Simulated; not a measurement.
The calculation used DFT PBE, scalar-relativistic, plane waves, PAW. All cells share a 420 eV cutoff and Γ-centred k meshes spaced at most about 0.3 Å⁻¹ (about 0.25 or finer for metals, 2π included). No spin polarisation.

These are static total energies at zero pressure.

Question: Order these relaxed structures of InGe3O3 by energy, lowest first, with the energy over the lowest of them.
A.

```
CELL_PARAMETERS angstrom
5.52719 0.00000 0.00000
-2.76360 4.78669 0.00000
0.00000 0.00000 9.37526
ATOMIC_POSITIONS crystal
In 0.66667 0.33333 0.00000
In 0.33333 0.66667 0.00000
Ge 0.00000 0.65441 0.32561
Ge 0.34559 0.34559 0.32561
Ge 0.65441 0.00000 0.32561
Ge 0.65441 0.65441 0.67439
Ge 0.00000 0.34559 0.67439
Ge 0.34559 0.00000 0.67439
O 0.36082 0.36082 0.13306
O 0.00000 0.36082 0.86694
O 0.63918 0.00000 0.13306
O 0.00000 0.63918 0.13306
O 0.36082 0.00000 0.86694
O 0.63918 0.63918 0.86694
```

B.

```
CELL_PARAMETERS angstrom
3.88972 2.24573 2.17330
-3.88972 2.24573 2.17330
0.00000 -4.49147 2.17330
ATOMIC_POSITIONS crystal
In 0.44936 0.44936 0.44936
Ge 0.21103 0.83888 0.83888
Ge 0.83888 0.83888 0.21103
Ge 0.83888 0.21103 0.83888
O 0.11367 0.52351 0.11367
O 0.52351 0.11367 0.11367
O 0.11367 0.11367 0.52351
```

Answer: A (0 meV/atom), B (50 meV/atom). Forms: A P-31m; B R3m. Counting O atoms around Ge and In (those within 1.25 times the shortest such distance or 1.15 times the sum of covalent radii, 1.27 where that leaves under three; a plus sign parts nearer from farther groups): A has In 6, Ge 1; B has In 3, Ge 1+2. Both come from invented guesses. The lowest form computed isn't among them: it has space group Cm (No. 8), 18.7 Å³/atom and lies 61 meV/atom below the best shown.

Weakly bound directions are ill-defined at this level, which has no dispersion term (P-31m), and this can change margins and order among such cells. In R3m an odd number of electrons in the primitive cell allows no gap without spin; a larger cell or a magnetic state could open one. Cells relaxed within their symmetry can be saddle points. Some types were kept out of the candidates beforehand, so the set may lack a known form.
